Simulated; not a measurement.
**Equation of state of ruthenium, hcp**

All numbers below come from DFT, LDA (PW92), plane waves (420 eV) with PAW, scalar-relativistic. The PAW files were generated under PBE, with cores re-solved for the functional.

The cell is scaled uniformly from the relaxed one, with fractional coordinates and shape fixed. Energies are extrapolated to zero smearing, pressures are those at the given smearing. Magnetic state: non-magnetic.

| V (Å³/atom) | E − E₀ (meV/atom) | P (GPa) |
| --- | --- | --- |
| 11.518 | 274.7 | 63.40 |
| 12.041 | 112.0 | 37.27 |
| 12.565 | 25.6 | 16.49 |
| 13.088 | -0.1 | -0.03 |
| 13.612 | 22.5 | -13.14 |
| 14.135 | 83.2 | -23.50 |
| 14.659 | 174.1 | -31.66 |

(1) Fit a third-order Birch-Murnaghan equation.

## Answers

(1) V₀ = 13.09 Å³/atom, B₀ = 367 GPa, B₀′ = 4.8.

Run times: 7 timed runs behind this (inputs of 2 atoms) took 5.9 to 7.4 s of wall time each (median 6.7 s), on 4 threads (processor not recorded). The program was a development build.
